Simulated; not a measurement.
Level of theory: DFT PBE, scalar-relativistic, plane waves, PAW. The screen uses 420 eV, coarse Γ-centred meshes (up to 0.6 Å⁻¹ on the start cell), Gaussian smearing of 0.15 eV, tolerances of 0.08 eV/Å and 0.8 GPa and 16 steps at most, with the symmetry of each start kept. No spin polarisation. Energies are free energies per atom, good to about 0.1 eV/atom between metallic cells, end volumes are rough, and groups of ends are read at 0.1 Å.

Two unrelaxed guesses for Al₃Si₂F:

A.

```
Al Si F
1.0
     5.66831    0.00000    0.00000
    -2.83416    4.90890    0.00000
     0.00000    0.00000    3.12634
Al Si F
3 2 1
Direct
  0.50000 0.00000 0.50000
  0.50000 0.50000 0.50000
  0.00000 0.50000 0.50000
  0.33333 0.66667 0.00000
  0.66667 0.33333 0.00000
  0.00000 0.00000 0.00000
```

B.

```
Al Si F
1.0
     4.64282    0.00000    0.00000
     0.00000    4.64282    0.00000
     0.00000    0.00000    5.03396
Al Si F
3 2 1
Direct
  0.50000 0.00000 0.92813
  0.00000 0.50000 0.92813
  0.50000 0.50000 0.12200
  0.50000 0.00000 0.51210
  0.00000 0.50000 0.51210
  0.00000 0.00000 0.95464
```

Question: Which is lower as given, and which after relaxing?

Answer: As given, B is lower by 0.37 eV/atom. Relaxed, B is lower by 0.32 eV/atom, so the order holds. A goes from P6/mmm at 14.5 Å³/atom to P6/mmm at 20.8 Å³/atom and gains 0.55 eV/atom. B goes from P4mm at 18.1 Å³/atom to P4mm at 17.2 Å³/atom and gains 0.50 eV/atom. The closest pair in A goes from Al–Si at 2.26 Å to Al–Si at 2.51 Å. The closest pair in B goes from Al–Si at 2.09 Å to Al–F at 2.15 Å. At the end: counting Al or Si atoms around F (for each partner element, those within 1.25 times its shortest distance or 1.15 times the sum of covalent radii, where it is the nearest in units of that sum or under 1.3; the shortest distance is added where it is long for a bond), A has F 12 from 3.7 Å and B has F 4 from 2.1 Å. The lowest end among all the guesses of this search lies 0.24 eV/atom under the better of the two.

Time and hardware: of two of the runs behind this (PBE cell relaxation; inputs of 6 atoms), the shorter took 5.1 s of wall time and the longer 5.4 s, on one thread of AMD EPYC 9R45 (Zen 5). Launch command: `dft run input.yaml --threads 1 --pin off --max-ram 2560MiB --backend cpu --events-out ev --progress --plain --runs-dir out`. The hosts were shared, so the times are rough. The program was a development build.
